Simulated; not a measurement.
This guess for Mn2Cu is about to be relaxed.

```xyz
3
Lattice="2.6304 0.0000 0.0000 -1.3152 2.2780 0.0000 0.0000 0.0000 6.4430" Properties=species:S:1:pos:R:3 pbc="T T T"
Mn    1.3152    0.7593    5.3692
Mn    0.0000    1.5186    1.0738
Cu    0.0000    0.0000    3.2215
```

Method: DFT PBE, scalar-relativistic, plane waves, PAW. Cutoff 420 eV, Gaussian smearing, Γ-centred meshes. Cell and atoms relax on a converged mesh. In metals the finer mesh still leaves noise of several meV/atom or more. The steps can't lower the symmetry of their start. Collinear spin, starting moments Mn 4.0 (×2) μB.

A guess keeps its type if space group and coordination stay and the shape of the cell changes little (axis ratios within about 15 %, angles within 6°); the volume may change.

Task: Does it keep its structure type, or change into something else?

Result: It keeps its type. The symmetry stays P-3m1 (No. 164). The volume per atom shrinks by 2.1 %, from 12.9 to 12.6 Å³. The shortest distance goes from 2.63 Å (Mn–Cu, Cu–Cu and Mn–Mn) to 2.57 Å (Mn–Mn). The ratio c/a of the conventional cell changes by a factor of 0.98. Counting neighbours within 15 % of an atom's shortest distance, the start has Cu 12, Mn 12 and the end Cu 12, Mn 12.

The last run used collinear spin, a 24×24×8 mesh (in the run's order of axes) for its 3-atom cell and Gaussian smearing of 0.10 eV. Another magnetic order may lie lower. A structure relaxed within its symmetry needn't be a true minimum.

Wall-clock times with 3 atoms in the input, where recorded: PBE single point, 6.3 s; PBE cell relaxation, 7.1 min. They ran on one thread of Intel Xeon Platinum 8259CL (Skylake/Cascade Lake). Launch command: `dft run input.yaml --threads 1 --pin off --max-ram 2560MiB --backend cpu --events-out ev --progress --plain --runs-dir out`. Each time covers all that its run computed. The hosts were shared with other jobs. The program was a development build.
